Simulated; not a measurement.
Ga2AsP, ordered on the zincblende lattice (P-4m2) with 4 atoms a cell, relaxed with r2SCAN, was run under altered settings. All numbers are computed, without spin polarisation but where a row says otherwise.

```xyz
4
Lattice="3.9313 0.0000 0.0000 0.0000 3.9313 0.0000 0.0000 0.0000 5.5532" Properties=species:S:1:pos:R:3 pbc="T T T"
P     0.0000    0.0000    0.0000
Ga    0.0000    1.9657    4.2122
As    1.9657    1.9657    2.7766
Ga    1.9657    0.0000    1.3410
```

The base run's other keys:
```yaml
kpoints:
  mp_grid: { grid: [4, 4, 2] }
hamiltonian:
  xc: hse06
scf:
  occupations: { method: fixed }
  n_extra_bands: 5
```

It takes 16 iterations with 1715 plane waves at 420 eV and 12 k points, and leaves a mean stress of +0.73 GPa. The gap over this mesh is 1.908 eV. It ran on 4 threads of Arm Neoverse N1, on a shared host.

Outcomes, with energy and stress as changes against the base:
```tsv
setting	outcome	ΔF (meV/atom)	Δ mean stress (GPa)	gap on the mesh (eV)	iterations	wall time
hamiltonian.xc: lc_wpbe	converged	–	-4.7	6.090	19	35 s
PBE hybrid, exx coeff 0.1, omega 0.2078 1/Å	converged	–	+1.2	1.434	15	23 s
basis.ecutrho_ratio: 12	converged	0.0	0.0	1.908	16	31 s
```
A dash marks a value that wasn't obtained or can't be compared. Stress is positive in compression. The base took 24 s. The base's mesh is coarse for a hybrid, so its own values aren't converged.

- hamiltonian.xc: lc_wpbe. The mean stress moves by -4.7 GPa and the gap on the mesh by +4.182 eV (to 6.090). It's another functional on the same cell, so totals aren't comparable.
- PBE hybrid, exx coeff 0.1, omega 0.2078 1/Å. That is 10 % exact exchange, screened with ω = 0.2078 1/Å, against HSE06's 25 % screened at 0.208 1/Å. The mean stress moves by +1.2 GPa and the gap on the mesh by -0.475 eV (to 1.434). Totals of different functionals aren't comparable.

Within 1 meV an atom, 0.1 GPa and 0.005 eV of the base stay: basis.ecutrho_ratio: 12.

The runs are scalar-relativistic, without spin-orbit coupling.

The program warns that its thresholds are loose for a hybrid's stress.

The meshes of the hybrids are coarse, so their gaps aren't converged to the digits shown.
